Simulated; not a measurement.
# Two self-consistent states of TiCl2, rutile type

Aim: solve TiCl2, rutile type (a known structure type filled with other elements, at an estimated volume) from each of its saved states, at one geometry and mesh, and see which is lowest and how they differ.

Computed, not measured: unnamed code, DFT, r2SCAN, plane waves, PAW.

### Step 1. The structure

The structure is tetragonal, space group P4_2/mnm (No. 136). Conventional cell: a = 6.029 Å, b = 6.029 Å, c = 3.963 Å, α = 90.00°, β = 90.00°, γ = 90.00°. Ti (site symmetry mmm) has 6 Cl at 2.59 Å as nearest neighbours. Cl (site symmetry m2m) is surrounded by 3 Ti at 2.59 Å.

Its coordinates follow in the input file.

The states: A, Ti1 up, Ti2 down (collinear spin); B, Ti1 up, Ti2 up (collinear spin). Each run reads its own saved solution as saved_state.

### Step 2. Run from state A

input.yaml

```yaml
crystal:
  lattice:
    - [6.02943225, 0.0, 0.0]
    - [0.0, 6.02943225, 0.0]
    - [0.0, 0.0, 3.9634574]
  atoms:
    - { symbol: Ti, position: [0.0, 0.0, 0.0], spin: 2.0 }
    - { symbol: Ti, position: [0.5, 0.5, 0.5], spin: -2.0 }
    - { symbol: Cl, position: [0.304, 0.304, 0.0] }
    - { symbol: Cl, position: [0.696, 0.696, 0.0] }
    - { symbol: Cl, position: [0.804, 0.196, 0.5] }
    - { symbol: Cl, position: [0.196, 0.804, 0.5] }
kpoints:
  mp_grid: { grid: [4, 4, 6], shift: [0, 0, 0] }
magnetization:
  spin_polarized: true
scf:
  occupations: { method: gaussian, width: 0.0151 }
  lower_state_search: "off"
  max_iter: 200
hamiltonian:
  pseudopotentials: { kind: paw }
  xc: r2scan
basis:
  ecutwfc: 500
  fft_grid_basis: typed
output:
  forces: true
  stress: true
  eigenvalues: true
  bader: true
  populations: true
  elf: true
  write_potential: true
  volumetric_format: npy
  dos:
    e_range: [-12, 8]
    de: 0.05
    projected: { site_lists: { Cl: [Cl], Ti: [Ti] } }
checkpoint:
  read: saved_state
```

What it wrote, shortened:

```text
Warning: RAYON_NUM_THREADS=1 ignored (pool sized by the plan → 1); use --threads N
[...]
Pseudopotentials: kind: paw
Pseudopotential: Ti, paw, valence charge 12, recommended cutoff 500 eV (meta_gga), Ti.paw
Pseudopotential: Cl, paw, valence charge 7, recommended cutoff 500 eV (meta_gga), Cl.paw
Functional definition: r2SCAN
[...]
Crystal: 6 atoms, lattice volume = 144.088 Å³
Basis set: ecut = 500 eV, 3643 PW (Γ), exchange–correlation on 180×180×120 points (64 copies of the dense FFT grid, shifted against one another)
Bands: 34, of which v1, the nominal top of the filled ones, is band 26 counted from 1 (25 counted from 0)
Symmetry: 8 space group operations
Space group: Cmmm (ITA 65), of the structure as read, at distance tolerance 5.2e-5 Å
Magnetic group: BNS 136.498 (UNI 1158), of the structure as read, at distance tolerance 5.2e-5 Å
k-points: 28 of 96
[...]
Starting moments: Σ|m| = 4 μB on 2 of 6 sites; this step starts from the density that it was given
[...]
SCF iter   1: F=-9353.277348 eV  HF=-9352.944060 eV  |F-HF|=3.33e-1  |Δ(HF+E_count)|=         —  Δρ=3.25e-3 (↑3.25e-3 ↓3.21e-3)  dr2=2.63e-3  dr2_τ=4.64e-3  dr2_m=5.01e-3  M=0.000 μB ∫|m|=3.957 μB  β_m=1.00  ethr=5.07e-6  ⟨swp⟩=2.6  Hψ=11587  notcnv=0
[...]
spin=Collinear: Resta preconditioning applied to the charge; magnetization (m = ρ↑ − ρ↓) channel mixes plain (no charge-response kernel on spin).
[...]
Free energy (F): -9353.296868 eV
[...]
E sigma→0 (E₀):  -9353.296868 eV
Fermi energy:    6.588811 eV
[...]
--- Forces (eV/Å), atoms counted from 1 ---
  atom   1  Ti    -0.00000000     0.00000000     0.00000000
  atom   2  Ti     0.00000000     0.00000000     0.00000000
  atom   3  Cl    -0.00515015    -0.00515015     0.00000000
  atom   4  Cl     0.00515015     0.00515015     0.00000000
  atom   5  Cl    -0.00514487     0.00514487     0.00000000
  atom   6  Cl     0.00514487    -0.00514487     0.00000000
[...]
--- Stress (GPa, compression-positive) ---
       -2.659298       0.000006       0.000000
        0.000006      -2.659298       0.000000
        0.000000       0.000000      -2.599050
  P = ⅓ Tr σ = -2.6392 GPa (-26.392 kbar)
--- Band table (eV; the first three rows and the last of 56) ---
[...]
--- Löwdin populations: 6 sites ---
  site symbol       q [e]    m [muB]
     0     Ti     11.0518     1.9261
     1     Ti     11.0518    -1.9261
     2     Cl      7.4308    -0.0034
     3     Cl      7.4308    -0.0034
     4     Cl      7.4308     0.0034
     5     Cl      7.4308     0.0034
  spilling = 0.003333 (of n_electrons = 52.000000)
--- Bader charges: 6 sites ---
  site symbol  charge [e]  shift [e]    m [muB]
     0     Ti      1.5334     0.0004     1.7464
     1     Ti      1.5334     0.0004    -1.7464
     2     Cl     -0.7667     0.0002    -0.0506
     3     Cl     -0.7667     0.0002    -0.0506
     4     Cl     -0.7667     0.0002     0.0506
     5     Cl     -0.7667     0.0002     0.0506
  estimated error of the sums over rays = 3.2e-4 e
```

It took 1.9 min on 1 thread of an Arm CPU, shared host; peak memory 0.79 GiB.

### Step 3. What state A looks like

States per cell by energy window, from dos.tsv and pdos.tsv (tetrahedra; eV from the Fermi level):

```tsv
from	to	total	up	down	Cl p	Ti d
-8.0	-7.0	1.41	0.71	0.71	1.16	0.06
-7.0	-6.0	5.55	2.78	2.78	4.88	0.35
-6.0	-5.0	9.97	4.99	4.99	9.05	0.74
-5.0	-4.0	7.04	3.52	3.52	6.77	0.22
-4.0	-3.0	0.03	0.01	0.01	0.03	0.00
-3.0	-2.0	0.00	0.00	0.00	0.00	0.00
-2.0	-1.0	0.11	0.05	0.05	0.00	0.10
-1.0	0.0	3.90	1.95	1.95	0.19	3.62
0.0	1.0	2.00	1.00	1.00	0.08	1.88
1.0	2.0	5.63	2.82	2.82	0.30	4.97
```

On the mesh the valence top lies at -0.39 eV and the conduction bottom at 0.39 eV on this scale. The bands computed are complete only to about 2.8 eV above the Fermi level.

Gathered by element (positive charge: electrons given up): Löwdin charges also hold the electrons that the projection spills.

```tsv
element	atoms	Bader charge (e)	Bader volume (Å³)	Löwdin charge (e)	Bader moment, size (μB)
Ti	2	+1.53	12.7	+0.95	1.75
Cl	4	-0.77	29.7	-0.43	0.05
```

The Löwdin projection spills 0.3 % of the electrons and depends on the orbitals chosen; where it disagrees with Bader's partition, neither is an observable.

The main site moments: Ti1 up, Ti2 down.

### Step 4. State B: the run

input.yaml, as its differences from that of step 2:

```diff
@@ -7,3 +7,3 @@
     - { symbol: Ti, position: [0.0, 0.0, 0.0], spin: 2.0 }
-    - { symbol: Ti, position: [0.5, 0.5, 0.5], spin: -2.0 }
+    - { symbol: Ti, position: [0.5, 0.5, 0.5], spin: 2.0 }
     - { symbol: Cl, position: [0.304, 0.304, 0.0] }
@@ -14,2 +14,16 @@
   mp_grid: { grid: [4, 4, 6], shift: [0, 0, 0] }
+  band_path:
+    path:
+      - [0.0, 0.0, 0.0]
+      - [0.0, 0.5, 0.0]
+      - [0.5, 0.5, 0.0]
+      - [0.0, 0.0, 0.0]
+      - [0.0, 0.0, 0.5]
+      - [0.0, 0.5, 0.5]
+      - [0.5, 0.5, 0.5]
+      - [0.0, 0.0, 0.5]
+      - [0.0, 0.5, 0.0]
+      - [0.0, 0.5, 0.5]
+      - [0.5, 0.5, 0.0]
+    npoints: 6
 magnetization:
```

What it wrote, shortened:

```text
Warning: RAYON_NUM_THREADS=1 ignored (pool sized by the plan → 1); use --threads N
[...]
Pseudopotentials: kind: paw
Pseudopotential: Ti, paw, valence charge 12, recommended cutoff 500 eV (meta_gga), Ti.paw
Pseudopotential: Cl, paw, valence charge 7, recommended cutoff 500 eV (meta_gga), Cl.paw
Functional definition: r2SCAN
[...]
Crystal: 6 atoms, lattice volume = 144.088 Å³
Basis set: ecut = 500 eV, 3643 PW (Γ), exchange–correlation on 180×180×120 points (64 copies of the dense FFT grid, shifted against one another)
Bands: 34, of which v1, the nominal top of the filled ones, is band 26 counted from 1 (25 counted from 0)
Symmetry: 16 space group operations
Space group: P42/mnm (ITA 136), of the structure as read, at distance tolerance 5.2e-5 Å
Magnetic group: BNS 136.495 (UNI 1155), of the structure as read, at distance tolerance 5.2e-5 Å
k-points: 24 of 96
[...]
  atom   6  Cl     0.01930550    -0.01930550     0.00000000
[...]
--- Stress (GPa, compression-positive) ---
       -3.028160       0.000000       0.000000
        0.000000      -3.028160       0.000000
        0.000000       0.000000      -2.866283
  P = ⅓ Tr σ = -2.9742 GPa (-29.742 kbar)
--- Band table (eV; the first three rows and the last of 48) ---
[...]
--- Löwdin populations: 6 sites ---
  site symbol       q [e]    m [muB]
     0     Ti     11.0584     1.9979
     1     Ti     11.0584     1.9979
     2     Cl      7.4268    -0.0152
     3     Cl      7.4268    -0.0152
     4     Cl      7.4268    -0.0152
     5     Cl      7.4268    -0.0152
  spilling = 0.003385 (of n_electrons = 52.000000)
--- Bader charges: 6 sites ---
  site symbol  charge [e]  shift [e]    m [muB]
     0     Ti      1.5350     0.0003     1.7949
     1     Ti      1.5350     0.0003     1.7949
     2     Cl     -0.7675     0.0002     0.1025
     3     Cl     -0.7675     0.0002     0.1025
     4     Cl     -0.7675     0.0002     0.1026
     5     Cl     -0.7675     0.0002     0.1025
  estimated error of the sums over rays = 3.1e-4 e
```

It took 2.1 min on 1 thread of an Arm CPU, shared host; peak memory 0.83 GiB.

### Step 5. State B: levels and charges

Counts of states in windows (eV from the Fermi level; tetrahedra), total and projected:

```tsv
from	to	total	up	down	Cl p	Ti d
-8.0	-7.0	1.04	0.83	0.21	0.85	0.05
-7.0	-6.0	5.70	2.69	3.01	5.00	0.35
-6.0	-5.0	9.97	4.92	5.06	9.05	0.75
-5.0	-4.0	7.22	3.53	3.68	6.93	0.24
-4.0	-3.0	0.07	0.03	0.04	0.07	0.00
-3.0	-2.0	0.00	0.00	0.00	0.00	0.00
-2.0	-1.0	0.10	0.10	0.00	0.00	0.09
-1.0	0.0	3.90	3.90	0.00	0.18	3.65
0.0	1.0	1.80	1.80	0.00	0.10	1.68
```

On the mesh the valence top lies at -0.34 eV and the conduction bottom at 0.34 eV on this scale. The bands computed are complete only to about 2.1 eV above the Fermi level.

By element, from the tables in the log (a charge is positive for electrons lost): Löwdin charges also hold the electrons that the projection spills.

```tsv
element	atoms	Bader charge (e)	Bader volume (Å³)	Löwdin charge (e)	Bader moment, size (μB)
Ti	2	+1.54	12.7	+0.94	1.79
Cl	4	-0.77	29.7	-0.43	0.10
```

Löwdin charges rest on a small set of atomic orbitals that misses 0.3 % of the electrons, so they need not add up to the cell's charge and can differ from Bader's even in sign.

The main site moments: Ti1 up, Ti2 up.

### Step 6. Comparison

```tsv
state	free energy (meV/atom)	largest site moment (μB)	size of the net moment (μB/cell)	gap (eV)	pressure (GPa)	largest force (eV/Å)	SCF cycles
A	12.3	1.55	0.00	0.77	-2.6	0.01	8
B	0.0	1.59	4.00	0.69	-3.0	0.03	8
```

What this shows: State B wins by 12.3 meV per atom over A. Every run converged, so convergence alone does not show that a state is the lowest.

The gaps are Kohn-Sham values of a semilocal functional, not quasiparticle or optical gaps. Such gaps usually fall short of the measured ones.
